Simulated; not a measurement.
# Two states of MnSbRhAu

```
Sb Rh Mn Au
1.0
    -0.07532    3.52910    3.42618
     3.36597    0.00262    3.34824
     3.44045    3.52564   -0.07186
Sb Rh Mn Au
1 1 1 1
Cartesian
  3.3129 3.5764 6.6838
  1.6880 1.8149 1.6464
  3.3303 3.5342 3.4050
  5.2684 5.1985 4.7244
```

Method: r2SCAN, with U_eff = 2.89 eV on Rh d (atomic projectors); PAW, plane waves to 500 eV, 5×5×5 (shifted by 0.5, 0.5, 0.5 steps) mesh, fermi-dirac occupations (width 0.1093 eV), atoms fixed.

State A: Mn3 down (collinear spin). State B: no moments (no spin polarisation).

Task: Compare the two self-consistent states.

Result: State A is lower by 970.5 meV an atom at zero smearing; in free energy at this smearing B lies +941.1 meV an atom from A.

```
state  free energy (meV/atom)  largest moment in a small sphere (μB)  net moment (μB/cell)  gap on mesh (eV)  pressure (GPa)  largest force (eV/Å)
    A                     0.0                                   4.40                  4.66             metal           -14.0                  0.41
    B                   941.1                                   0.00                  0.00             metal           -20.3                  0.47
```

Origin: a cell with a point defect, so it need not be a known compound. Caveats: the k mesh is coarse if the cell is a metal; atoms or cell far from equilibrium.

Timing: of two timed runs behind this (inputs of 4 atoms), the shorter took 2.6 min of wall time and the longer 4.7 min, on one thread (processor not recorded). The program was a development build.
